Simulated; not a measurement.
Theory: DFT PBE, scalar-relativistic, plane waves, PAW. Settings: cutoff 420 eV, Γ-centred meshes spaced at most about 0.3 Å⁻¹, and about 0.25 Å⁻¹ or finer for metals (2π included), Gaussian smearing. No spin polarisation.

Each guess is relaxed in cell and atoms at zero pressure, on a coarse mesh first where it starts far from rest and then on a converged one. The steps can't lower the symmetry of the start, but it can rise. Energies are static (0 K, no zero-point motion).

Two unrelaxed guesses for Ga3F:

Guess 1.

Space group Fm-3m (No. 225). a = 6.495 Å, b = 6.495 Å, c = 6.495 Å, α = 90.00°, β = 90.00°, γ = 90.00°
```csv
atom,site,symmetry,x,y,z
Ga,8c,-43m,0.2500,0.7500,0.7500
Ga,4a,m-3m,0.0000,0.0000,0.0000
F,4b,m-3m,0.5000,0.0000,0.0000
```

Guess 2.

Space group Pm-3m (No. 221). a = 4.054 Å, b = 4.054 Å, c = 4.054 Å, α = 90.00°, β = 90.00°, γ = 90.00°
| atom | site | symmetry | x | y | z |
| --- | --- | --- | --- | --- | --- |
| Ga | 3d | 4/mm.m | 0.5000 | 0.0000 | 0.0000 |
| F | 1a | m-3m | 0.0000 | 0.0000 | 0.0000 |

Problem. Which guess leads to the lower structure, and by how much?

Solution. Guess 1 ends lower, by 300 meV/atom. Guess 1: Fm-3m at 17.1 Å³/atom → Fm-3m at 16.5 Å³/atom; Guess 2: Pm-3m at 16.7 Å³/atom → Pm-3m (anti-ReO3 type) at 27.4 Å³/atom. Counting Ga atoms around F (those within 1.25 times the shortest such distance or 1.15 times the sum of covalent radii, 1.27 where that leaves under three; a plus sign parts nearer from farther groups; the shortest distance is added where it exceeds 1.18 times the sum of covalent radii), the end of guess 1 has F 8+6 from 2.8 Å and the end of guess 2 has F 6 from 2.4 Å. End of guess 1. Conventional cell: a = 6.417 Å. Ga on a site of symmetry -43m is surrounded by 4 F at 2.78 Å, 4 Ga at 2.78 Å and 6 Ga at 3.21 Å; around Ga on a site of symmetry m-3m lie 8 Ga at 2.78 Å and 6 F at 3.21 Å; F has 8 Ga at 2.78 Å and 6 Ga at 3.21 Å (long against the sum of covalent radii). End of guess 2. Conventional cell: a = 4.788 Å. Ga has 2 F at 2.39 Å and 8 Ga at 3.39 Å; F has 6 Ga at 2.39 Å.

Ends held by symmetry can be saddle points. Neither end is the lowest form computed: that has space group Im-3m (No. 229) and lies 161 meV/atom below the better end. Some types were kept out of the candidates beforehand, so the set may lack a known form.
